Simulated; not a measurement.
# Barriers and T(E) in Si/CeO2/NiSi2

Is Si/CeO2/NiSi2 a contact for electrons or for holes? The semiconductor is Si diamond(111), undoped, with its far face capped by hydrogen, and the metal is NiSi2 fluorite(111), with CeO2 fluorite(111) between them (whole trilayers). After relaxation the nearest pair at the metal is Si–O at 1.70 Å, along the normal. The common net has a side of 3.861 Å, which strains the semiconductor by -0.2 %, the layer between by +0.0 % and the metal by +0.6 %, against typed lattice constants near PBE's. The first steps treat the bulk crystals alone.

Calculated with an electronic-structure code; PBE DFT, plane waves, PAW files, in the first sound run; inputs show where later runs differ.

## Step 1: Set-up

It takes space group R-3m (No. 166, trigonal). Conventional cell: a = 3.861 Å, b = 3.861 Å, c = 9.486 Å, α = 90.00°, β = 90.00°, γ = 120.00°. Nearest to Si lie 4 Si at 2.37 Å.

## Step 2: Layer spacing of the electrode, 6 atoms, electrode Si diamond(111)

The electrode is held to the junction's net and relaxed along the normal; its spacing is used for the ideal lead layers.

input.yaml reads:

```yaml
crystal:
  lattice:
    - [3.861, 0.0, 0.0]
    - [-1.9305, 3.343724084, 0.0]
    - [0.0, 0.0, 9.4861045318]
  atoms:
    - { symbol: Si, position: [0.0, 0.0, 0.0] }
    - { symbol: Si, position: [0.0, 0.0, 0.25] }
    - { symbol: Si, position: [0.3333333333, 0.6666666667, 0.3333333333] }
    - { symbol: Si, position: [0.3333333333, 0.6666666667, 0.5833333333] }
    - { symbol: Si, position: [0.6666666667, 0.3333333333, 0.6666666667] }
    - { symbol: Si, position: [0.6666666667, 0.3333333333, 0.9166666667] }
kpoints:
  mp_grid: { grid: [12, 12, 3] }
scf:
  occupations: { method: fermi_dirac, width: 0.1 }
  max_iter: 150
hamiltonian:
  xc: pbe
relax:
  f_tol: 0.01
  max_steps: 40
  cell: { fix: [a, b, angles] }
```

Command:

```console
$ dft run input.yaml --threads 8 --pin off --max-ram 24576MiB --backend cpu --events-out ev --progress --plain --runs-dir out
```

Numbers of over 12 decimals in the logs are rounded to 6 here.

Output:

```text
Engine: dft, aarch64-unknown-linux-gnu
Pseudopotentials: kind: paw
Pseudopotential: Si, paw, valence charge 4, recommended cutoff 420 eV (normal), Si.paw
Functional definition: PBE
  parameter kappa = 0.804
  parameter beta = 0.066725
  exchange = pbe_x(kappa = kappa, mu = beta*pi^2/3)
  correlation = pbe_c(beta = beta)
Crystal: 6 atoms, lattice volume = 122.467 Å³
Basis set: ecut = 420 eV, 2431 PW (Γ), exchange–correlation on 54×54×128 points (8 copies of the dense FFT grid, shifted against one another)
Bands: 18, of which v1, the nominal top of the filled ones, is band 12 counted from 1 (11 counted from 0)
Symmetry: 36 space group operations
Space group: R-3m (ITA 166), of the structure as read, at distance tolerance 5.0e-5 Å
k-points: 50 of 432
Non-local potential: Si, projectors of the file, l = 0: 2, l = 1: 2, l = 2: 2
PAW form: soft (Blöchl's): semilocal exchange-correlation on the pseudo side does not see the compensation charge
PAW one-centre angular grid: Si, 110 points (default); XC on 64 Gauss nodes
Initial density: superposition of atomic densities (neutral atoms: chi_scale 0, normalization atom), corrected by the library's trained network
Initial wavefunctions: pseudopotential atomic-orbital guess
Functional: x = pbe(κ = 0.804, μ = 0.219515), c = pbe(β = 0.066725)
SCF iter   1: F=—  HF=-3814.859339 eV  |F-HF|=—  |Δ(HF+E_count)|=         —  Δρ=1.28e-3  dr2=1.29e-3  ethr=1.77e-3  ⟨swp⟩=6.6  Hψ=5598  notcnv=0
preconditioner: auto → Resta (q_TF=auto, 2.079 Å⁻¹)  ε∞=5.4  [insulator: Δε(μ)=0.731 eV  Ē_g=7.838 eV  σ=0.100 eV  W_gap=0.94  n_scr=24 (ndim 8)  ℏωp=16.4 eV  f_vac=0.000  D(μ)=0.04/eV (n_scr^D=0)  ε∞_Penn≈5.4]
SCF iter   2: F=—  HF=-3814.860326 eV  |F-HF|=—  |Δ(HF+E_count)|=   9.88e-4  Δρ=6.85e-4  dr2=3.90e-4  ethr=5.40e-6  ⟨swp⟩=2.2  Hψ=1814  notcnv=0
SCF iter   3: F=—  HF=-3814.860484 eV  |F-HF|=—  |Δ(HF+E_count)|=   1.57e-4  Δρ=8.43e-5  dr2=1.08e-5  ethr=1.63e-6  ⟨swp⟩=2.0  Hψ=1500  notcnv=0
SCF iter   4: F=—  HF=-3814.860492 eV  |F-HF|=—  |Δ(HF+E_count)|=   8.57e-6  Δρ=2.13e-5  dr2=9.46e-7  ethr=4.49e-8  ⟨swp⟩=2.0  Hψ=1500  notcnv=0
iter 5 did not close the SCF: its close was put off for the readings that it lacked (scf_convergence_deferred on its scf_iter line)
SCF iter   5: F=-3814.860493 eV  HF=-3814.860493 eV  |F-HF|=2.54e-8  |Δ(HF+E_count)|=   8.42e-7  Δρ=4.71e-6  dr2=1.51e-8  ethr=3.94e-9  ⟨swp⟩=2.0  Hψ=1494  notcnv=0
SCF iter   6: F=-3814.860493 eV  HF=-3814.860493 eV  |F-HF|=9.00e-11  |Δ(HF+E_count)|=   2.96e-8  Δρ=1.59e-6  dr2=2.04e-9  ethr=6.29e-11  ⟨swp⟩=2.1  Hψ=3030  notcnv=0
SCF 1 converged in 6 iterations: F = -3814.860493 eV  dr2 = 2.04e-9
  greatest PAW one-centre occupation: 0.633 electrons in one spin orbital (limit 2), on the Si atom at site 5 (counted from 0), in its partial waves of l = 0
relax step   1: F+E_penalty+E_count = -3814.86049320 eV  Δ(F+E_penalty+E_count) = +0.000e0 eV  max|allowed force component| = 3.174e-2 eV/Å  Δτ_max = 0.0000 Å  P = +0.214 GPa  Ω = 122.467 Å³  fix = [a, b, alpha, beta, gamma]  reactions: a +0.420, b +0.420 GPa  (6 SCF iters, dr2 threshold 1.00e-7 eV, accepted)
Crystal: 6 atoms, lattice volume = 122.433 Å³
Initial density: handed on by an earlier stage of this run
Initial wavefunctions: those handed on with the density
iter 1 solved again at ethr=1.56e-8 eV; its pass at ethr=3.10e-3 eV (dr2=3.74e-6 eV) is discarded
SCF iter   1: F=—  HF=-3814.860621 eV  |F-HF|=—  |Δ(HF+E_count)|=         —  Δρ=7.45e-5  dr2=5.48e-6  ethr=1.56e-8  ⟨swp⟩=2.8  Hψ=5777  notcnv=0
preconditioner: auto → Resta (q_TF=auto, 2.079 Å⁻¹)  ε∞=5.4  [insulator: Δε(μ)=0.727 eV  Ē_g=7.840 eV  σ=0.100 eV  W_gap=0.94  n_scr=24 (ndim 8)  ℏωp=16.4 eV  f_vac=0.000  D(μ)=0.04/eV (n_scr^D=0)  ε∞_Penn≈5.4]
SCF iter   2: F=—  HF=-3814.860622 eV  |F-HF|=—  |Δ(HF+E_count)|=   1.40e-6  Δρ=4.09e-5  dr2=1.61e-6  ethr=1.56e-8  ⟨swp⟩=1.8  Hψ=1297  notcnv=0
SCF iter   3: F=-3814.860622 eV  HF=-3814.860622 eV  |F-HF|=5.54e-9  |Δ(HF+E_count)|=   2.49e-7  Δρ=3.04e-6  dr2=1.42e-8  ethr=4.05e-10  ⟨swp⟩=3.0  Hψ=3713  notcnv=0
SCF 2 converged in 3 iterations: F = -3814.860622 eV  dr2 = 1.42e-8
relax step   2: F+E_penalty+E_count = -3814.86062222 eV  Δ(F+E_penalty+E_count) = -1.290e-4 eV  max|allowed force component| = 7.954e-3 eV/Å  Δτ_max = 0.0008 Å  P = +0.238 GPa  Ω = 122.433 Å³  energy of the carried Pulay correction = +4.531e-6 eV  fix = [a, b, alpha, beta, gamma]  reactions: a +0.392, b +0.392 GPa  (3 SCF iters, dr2 threshold 9.73e-8 eV, accepted)
Crystal: 6 atoms, lattice volume = 122.399 Å³
iter 1 solved again at ethr=5.38e-9 eV; its pass at ethr=3.10e-3 eV (dr2=1.29e-6 eV) is discarded
SCF iter   1: F=—  HF=-3814.860637 eV  |F-HF|=—  |Δ(HF+E_count)|=         —  Δρ=3.71e-5  dr2=1.90e-6  ethr=5.38e-9  ⟨swp⟩=2.5  Hψ=5816  notcnv=0
preconditioner: auto → Resta (q_TF=auto, 2.080 Å⁻¹)  ε∞=5.4  [insulator: Δε(μ)=0.726 eV  Ē_g=7.841 eV  σ=0.100 eV  W_gap=0.94  n_scr=24 (ndim 8)  ℏωp=16.4 eV  f_vac=0.000  D(μ)=0.04/eV (n_scr^D=0)  ε∞_Penn≈5.4]
SCF iter   2: F=—  HF=-3814.860639 eV  |F-HF|=—  |Δ(HF+E_count)|=   1.90e-6  Δρ=1.99e-5  dr2=5.62e-7  ethr=5.38e-9  ⟨swp⟩=2.0  Hψ=1455  notcnv=0
SCF iter   3: F=-3814.860638 eV  HF=-3814.860638 eV  |F-HF|=5.96e-9  |Δ(HF+E_count)|=   1.26e-7  Δρ=1.94e-6  dr2=6.67e-9  ethr=5.21e-11  ⟨swp⟩=3.6  Hψ=3871  notcnv=0
SCF 3 converged in 3 iterations: F = -3814.860638 eV  dr2 = 6.67e-9
relax step   3: F+E_penalty+E_count = -3814.86063840 eV  Δ(F+E_penalty+E_count) = -1.618e-5 eV  max|allowed force component| = 2.831e-4 eV/Å  Δτ_max = 0.0002 Å  P = +0.263 GPa  Ω = 122.399 Å³  energy of the carried Pulay correction = +9.273e-6 eV  fix = [a, b, alpha, beta, gamma]  reactions: a +0.391, b +0.391 GPa  (3 SCF iters, dr2 threshold 1.25e-8 eV, accepted)
Initial wavefunctions: pseudopotential atomic-orbital guess (no wavefunctions were taken with the density)
iter 1 solved again at ethr=5.29e-8 eV; its pass at ethr=3.10e-3 eV (dr2=1.27e-5 eV) is discarded
SCF iter   1: F=—  HF=-3814.860626 eV  |F-HF|=—  |Δ(HF+E_count)|=         —  Δρ=2.25e-6  dr2=5.71e-9  ethr=5.29e-8  ⟨swp⟩=3.2  Hψ=8271  notcnv=0
preconditioner: auto → Resta (q_TF=auto, 2.080 Å⁻¹)  ε∞=5.4  [insulator: Δε(μ)=0.727 eV  Ē_g=7.841 eV  σ=0.100 eV  W_gap=0.94  n_scr=24 (ndim 8)  ℏωp=16.4 eV  f_vac=0.000  D(μ)=0.04/eV (n_scr^D=0)  ε∞_Penn≈5.4]
SCF iter   2: F=—  HF=-3814.860629 eV  |F-HF|=—  |Δ(HF+E_count)|=   3.07e-6  Δρ=1.35e-6  dr2=3.54e-9  ethr=2.38e-11  ⟨swp⟩=3.0  Hψ=1775  notcnv=0
SCF iter   3: F=—  HF=-3814.860629 eV  |F-HF|=—  |Δ(HF+E_count)|=   3.01e-9  Δρ=5.18e-7  dr2=3.63e-10  ethr=1.48e-11  ⟨swp⟩=2.8  Hψ=1647  notcnv=0
SCF iter   4: F=-3814.860629 eV  HF=-3814.860629 eV  |F-HF|=8.64e-12  |Δ(HF+E_count)|=  6.52e-10  Δρ=2.24e-7  dr2=3.34e-11  ethr=1.00e-12  ⟨swp⟩=3.0  Hψ=3639  notcnv=0
SCF 4 converged in 4 iterations: F = -3814.860629 eV  dr2 = 3.34e-11
relax step   4: F+E_penalty+E_count = -3814.86062916 eV  Δ(F+E_penalty+E_count) = +9.240e-6 eV  max|allowed force component| = 2.833e-4 eV/Å  Δτ_max = 0.0000 Å  P = +0.263 GPa  Ω = 122.399 Å³  fix = [a, b, alpha, beta, gamma]  reactions: a +0.391, b +0.391 GPa  stress off target by 6.69e-3 GPa on what of the cell is left free  SCF on the basis re-selected at this cell (its energy is not comparable with the rows above)  (4 SCF iters)
basis re-selected at this cell: Δ(F+E_penalty+E_count) = +9.240e-6 eV, ΔP = -0.000 GPa vs the last step (what re-selecting the basis moved, of the pressure what is left beyond the Pulay correction that the steps carried, after the strain that the cell walked since its last selection, with what the two solves' SCF thresholds leave and, on support functions, any second-order correction that the steps lacked; it is no m [...]
SCF converged after 4 iterations
Free energy (F): -3814.860629 eV
Harris-Foulkes:  -3814.860629 eV  (|F-HF|=8.64e-12)
Internal energy: -3814.858383 eV  (E = F + TS)
E sigma→0 (E₀):  -3814.859506 eV
Entropy (-TS):   -0.002247 eV (-0.374 meV/atom)
Fermi energy:    6.349750 eV
--- Per-component energies (eV) ---
  E_band       = 24.567036
  E_kinetic    = 240.683532
  E_local      = -167.883000  (includes V_loc(G=0)·N_el)
  E_nonlocal   = 155.360791
  E_hartree    = 45.409490
  E_xc         = -330.490229
  E_vxc        = -279.621390  (∫ρ·V_xc dr)
  E_paw        = -3076.617387  (= ΣΔE_a)
  E_vpaw       = -14.791953  (= ΣTr[D̂ρ^β])
  E_aug_tail   = 0.000038  (compensation charges beyond the density's cutoff)
  E_ewald      = -681.321618
  E_smearing   = -0.002247  (= −TS)
  E_closure    = 0.000000  (closes the sum)
  Σ components = -3814.860629   (vs F -3814.860629, Δ=0.00e0)
--- Forces (eV/Å), atoms counted from 1 ---
  atom   1  Si    -0.00000000     0.00000000     0.00028330
  atom   2  Si     0.00000000    -0.00000000    -0.00028330
  atom   3  Si    -0.00000000     0.00000000     0.00028330
  atom   4  Si     0.00000000    -0.00000000    -0.00028330
  atom   5  Si     0.00000000     0.00000000     0.00028330
  atom   6  Si     0.00000000    -0.00000000    -0.00028330
  max |Σ_I F_I| component: 3.70e-17 eV/Å
--- Stress (GPa, compression-positive) ---
        0.391442      -0.000000      -0.000000
       -0.000000       0.391442       0.000000
       -0.000000       0.000000       0.006688
  P = ⅓ Tr σ = 0.2632 GPa (2.632 kbar)
--- Relaxed structure (3 steps of the walk, 3 accepted, 1 SCFs on fresh bases) ---
  F+E_penalty+E_count = -3814.86062916 eV   max|allowed force component| = 2.833e-4 eV/Å   (the final SCF, on the basis selected at the relaxed cell)
  cell:  # Å, volume = 122.3985 Å³
    - [3.861000, 0, 0]
    - [-1.930500, 3.343724, 0]
    - [0, 0, 9.480822]
  atoms:
    - { symbol: Si, position: [0, 0, 0.000104501] }
    - { symbol: Si, position: [0, 0, 0.249895] }
    - { symbol: Si, position: [0.333333, 0.666667, 0.333438] }
    - { symbol: Si, position: [0.333333, 0.666667, 0.583229] }
    - { symbol: Si, position: [0.666667, 0.333333, 0.666771] }
    - { symbol: Si, position: [0.666667, 0.333333, 0.916562] }
```

It took 3.2 s on 8 threads of Arm Neoverse V1, shared host; peak memory 0.53 GiB.

Little changed from the start: no atom moved by 0.005 Å and no cell edge by 0.1 %.

Numbers from this step:

* free energy: -3814.8606 eV
* Fermi energy: 6.350 eV
* pressure: 0.2632 GPa

## Step 3: The strained electrode, 9 atoms, electrode NiSi2 fluorite(111)

System of this step: Si2Ni (NiSi2). The structure is trigonal, space group R-3m (No. 166). Conventional cell: a = 3.861 Å, b = 3.861 Å, c = 9.368 Å, α = 90.00°, β = 90.00°, γ = 120.00°. Nearest to Si lie 4 Ni at 2.34 to 2.36 Å. Nearest to Ni lie 8 Si at 2.34 to 2.36 Å. Farther neighbours are not listed.

The electrode is held to the junction's net and relaxed along the normal; its spacing is used for the ideal lead layers.

input.yaml, the sections that differ from step 2:

```yaml
crystal:
  lattice:
    - [3.861, 0.0, 0.0]
    - [-1.9305, 3.343724084, 0.0]
    - [0.0, 0.0, 9.3683250768]
  atoms:
    - { symbol: Si, position: [0.0, 0.0, 0.0] }
    - { symbol: Ni, position: [0.3333333333, 0.6666666667, 0.0833333333] }
    - { symbol: Si, position: [0.6666666667, 0.3333333333, 0.1666666667] }
    - { symbol: Si, position: [0.3333333333, 0.6666666667, 0.3333333333] }
    - { symbol: Ni, position: [0.6666666667, 0.3333333333, 0.4166666667] }
    - { symbol: Si, position: [0.0, 0.0, 0.5] }
    - { symbol: Si, position: [0.6666666667, 0.3333333333, 0.6666666667] }
    - { symbol: Ni, position: [0.0, 0.0, 0.75] }
    - { symbol: Si, position: [0.3333333333, 0.6666666667, 0.8333333333] }
# kpoints, scf, hamiltonian, relax: as in step 2
```

Output:

```text
[...]
Crystal: 9 atoms, lattice volume = 120.946 Å³
Basis set: ecut = 420 eV, 2347 PW (Γ), exchange–correlation on 54×54×128 points (8 copies of the dense FFT grid, shifted against one another)
Bands: 48, of which v1, the nominal top of the filled ones, is band 39 counted from 1 (38 counted from 0)
Symmetry: 36 space group operations
[...]
k-points: 50 of 432
[...]
SCF iter   1: F=—  HF=-21337.244444 eV  |F-HF|=—  |Δ(HF+E_count)|=         —  Δρ=1.02e-2  dr2=9.01e-2  ethr=1.77e-3  ⟨swp⟩=7.7  Hψ=10263  notcnv=0  defer=2
[...]
SCF iter   8: F=-21337.234363 eV  HF=-21337.234363 eV  |F-HF|=2.84e-9  |Δ(HF+E_count)|=   1.47e-7  Δρ=2.60e-6  dr2=1.19e-8  ethr=1.28e-10  ⟨swp⟩=4.0  Hψ=8418  notcnv=0
SCF 1 converged in 8 iterations: F = -21337.234363 eV  dr2 = 1.19e-8
[...]
relax step   1: F+E_penalty+E_count = -21337.23436286 eV  Δ(F+E_penalty+E_count) = +0.000e0 eV  max|allowed force component| = 4.164e-2 eV/Å  Δτ_max = 0.0000 Å  P = +0.133 GPa  Ω = 120.946 Å³  fix = [a, b, alpha, beta, gamma]  reactions: a -1.021, b -1.021 GPa  (8 SCF iters, dr2 threshold 1.00e-7 eV, accepted)
Crystal: 9 atoms, lattice volume = 121.514 Å³
Basis set: ecut = 420 eV, 2383 PW (Γ), exchange–correlation on 54×54×128 points (8 copies of the dense FFT grid, shifted against one another)
[...]
SCF iter   6: F=-21337.240163 eV  HF=-21337.240163 eV  |F-HF|=1.68e-8  |Δ(HF+E_count)|=   2.05e-7  Δρ=6.23e-6  dr2=4.27e-8  ethr=4.49e-10  ⟨swp⟩=2.9  Hψ=8430  notcnv=0
SCF 2 converged in 6 iterations: F = -21337.240163 eV  dr2 = 4.27e-8
relax step   2: F+E_penalty+E_count = -21337.24016253 eV  Δ(F+E_penalty+E_count) = -5.800e-3 eV  max|allowed force component| = 2.516e-2 eV/Å  Δτ_max = 0.0023 Å  P = -0.544 GPa  Ω = 121.514 Å³  energy of the carried Pulay correction = -1.514e-4 eV  fix = [a, b, alpha, beta, gamma]  reactions: a -1.407, b -1.407 GPa  (6 SCF iters, dr2 threshold 9.00e-7 eV, accepted)
Crystal: 9 atoms, lattice volume = 122.020 Å³
Basis set: ecut = 420 eV, 2431 PW (Γ), exchange–correlation on 54×54×128 points (8 copies of the dense FFT grid, shifted against one another)
[...]
SCF iter   6: F=-21337.241833 eV  HF=-21337.241833 eV  |F-HF|=1.28e-8  |Δ(HF+E_count)|=   1.80e-7  Δρ=5.10e-6  dr2=2.98e-8  ethr=3.58e-10  ⟨swp⟩=2.8  Hψ=8388  notcnv=0
SCF 3 converged in 6 iterations: F = -21337.241833 eV  dr2 = 2.98e-8
relax step   3: F+E_penalty+E_count = -21337.24183281 eV  Δ(F+E_penalty+E_count) = -1.670e-3 eV  max|allowed force component| = 5.336e-3 eV/Å  Δτ_max = 0.0013 Å  P = -1.130 GPa  Ω = 122.020 Å³  energy of the carried Pulay correction = -2.858e-4 eV  fix = [a, b, alpha, beta, gamma]  reactions: a -1.717, b -1.717 GPa  (6 SCF iters, dr2 threshold 9.00e-7 eV, accepted)
[...]
SCF iter   1: F=—  HF=-21337.241639 eV  |F-HF|=—  |Δ(HF+E_count)|=         —  Δρ=2.81e-4  dr2=2.03e-6  ethr=3.94e-6  ⟨swp⟩=2.8  Hψ=15206  notcnv=0
eigensolver tolerance schedule: the retry pair's looser diagonalisation over-reported the residual by 1516.98 of it (diagonalisation noise at an unbounded share of the residual, at the tolerance the schedule requests for it); recorded, not acted on — ethr = c·dr2/N_el stays at c = 1.0e-1
[...]
SCF iter   2: F=—  HF=-21337.241992 eV  |F-HF|=—  |Δ(HF+E_count)|=   3.54e-4  Δρ=1.43e-4  dr2=5.23e-7  ethr=2.60e-9  ⟨swp⟩=2.6  Hψ=4513  notcnv=0
[...]
SCF iter   6: F=-21337.242131 eV  HF=-21337.242131 eV  |F-HF|=0.00e0  |Δ(HF+E_count)|=  3.20e-10  Δρ=1.09e-7  dr2=9.58e-12  ethr=1.00e-12  ⟨swp⟩=3.1  Hψ=10064  notcnv=0
SCF 4 converged in 6 iterations: F = -21337.242131 eV  dr2 = 9.58e-12
relax step   4: F+E_penalty+E_count = -21337.24213058 eV  Δ(F+E_penalty+E_count) = -2.978e-4 eV  max|allowed force component| = 5.290e-3 eV/Å  Δτ_max = 0.0000 Å  P = -1.129 GPa  Ω = 122.020 Å³  fix = [a, b, alpha, beta, gamma]  reactions: a -1.717, b -1.717 GPa  stress off target by 4.80e-2 GPa on what of the cell is left free  SCF on the basis re-selected at this cell (its energy is not comparable with the rows above)  (6 SCF iters)
basis re-selected at this cell: Δ(F+E_penalty+E_count) = -2.978e-4 eV, ΔP = +0.001 GPa vs the last step (what re-selecting the basis moved, of the pressure what is left beyond the Pulay correction that the steps carried, after the strain that the cell walked since its last selection, with what the two solves' SCF thresholds leave and, on support functions, any second-order correction that the steps lacked; it is no m [...]
SCF converged after 6 iterations
Free energy (F): -21337.242131 eV
[...]
Internal energy: -21337.150784 eV  (E = F + TS)
E sigma→0 (E₀):  -21337.196458 eV
Entropy (-TS):   -0.091346 eV (-10.150 meV/atom)
Fermi energy:    12.723930 eV
[...]
--- Forces (eV/Å), atoms counted from 1 ---
  atom   1  Si     0.00000000     0.00000000     0.00529047
  atom   2  Ni     0.00000000     0.00000000     0.00000000
  atom   3  Si     0.00000000    -0.00000000    -0.00529047
  atom   4  Si     0.00000000     0.00000000     0.00529047
  atom   5  Ni     0.00000000     0.00000000     0.00000000
  atom   6  Si     0.00000000    -0.00000000    -0.00529047
  atom   7  Si     0.00000000     0.00000000     0.00529047
  atom   8  Ni    -0.00000000    -0.00000000     0.00000000
  atom   9  Si    -0.00000000    -0.00000000    -0.00529047
  max |Σ_I F_I| component: 1.36e-16 eV/Å
--- Stress (GPa, compression-positive) ---
       -1.717401      -0.000000      -0.000000
       -0.000000      -1.717401      -0.000000
        0.000000       0.000000       0.048012
  P = ⅓ Tr σ = -1.1289 GPa (-11.289 kbar)
--- Relaxed structure (3 steps of the walk, 3 accepted, 1 SCFs on fresh bases) ---
[...]
cell:  # Å, volume = 122.0199 Å³
    - [3.861000, 0, 0]
    - [-1.930500, 3.343724, 0]
    - [0, 0, 9.451491]
  atoms:
    - { symbol: Si, position: [-1.200994287002907e-19, 0, -0.000386099] }
    - { symbol: Ni, position: [0.333333, 0.666667, 0.083333] }
    - { symbol: Si, position: [0.666667, 0.333333, 0.167053] }
    - { symbol: Si, position: [0.333333, 0.666667, 0.332947] }
    - { symbol: Ni, position: [0.666667, 0.333333, 0.416667] }
    - { symbol: Si, position: [1.2009942870029057e-19, 0, 0.500386] }
    - { symbol: Si, position: [0.666667, 0.333333, 0.666281] }
    - { symbol: Ni, position: [0, 0, 0.750000] }
    - { symbol: Si, position: [0.333333, 0.666667, 0.833719] }
```

Wall time 9.6 s (8 threads); peak memory 0.75 GiB.

This run has no spin polarisation, although Ni can carry a moment.

The steps of the relaxation:

| step | energy less that of the first step (eV) | largest force component (eV/Å) | pressure (GPa) | volume (Å³) |
| --- | --- | --- | --- | --- |
| 1 | 0.0000 | 0.0416 | 0.13 | 120.95 |
| 2 | -0.0058 | 0.0252 | -0.54 | 121.51 |
| 3 | -0.0075 | 0.0053 | -1.13 | 122.02 |
| 4* | -0.0078 | 0.0053 | -1.13 | 122.02 |

Relaxation steps marked * repeat the geometry before them on a plane-wave basis chosen anew for their cell, so energy and pressure can jump there.

Forces are held to the 36 operations that the run works with; a distortion that breaks them can't arise in this run.

| cell as run | before | after | change |
| --- | --- | --- | --- |
| a (Å) | 3.861 | 3.861 | -0.0 % |
| b (Å) | 3.861 | 3.861 | -0.0 % |
| c (Å) | 9.368 | 9.451 | +0.9 % |
| volume (Å³/atom) | 13.44 | 13.56 | +0.9 % |

This step gave:

| Quantity | Value |
| --- | --- |
| free energy | -21337.2421 eV |
| Fermi energy | 12.72 eV |
| pressure | -1.129 GPa |

The relaxation ends with a largest force component of 0.0053 eV/Å.

(Continued in part 2 of 5.)

[Logs are printed without paths, hosts, clocks, repeated set-up lines and the standing remarks that a program may print on its own settings, such as how far it seeks lower states.]

[Hosts, paths, dates, database ids (printed as entryN), source tags and the programs' standing remarks are cut or masked in the printed files.]
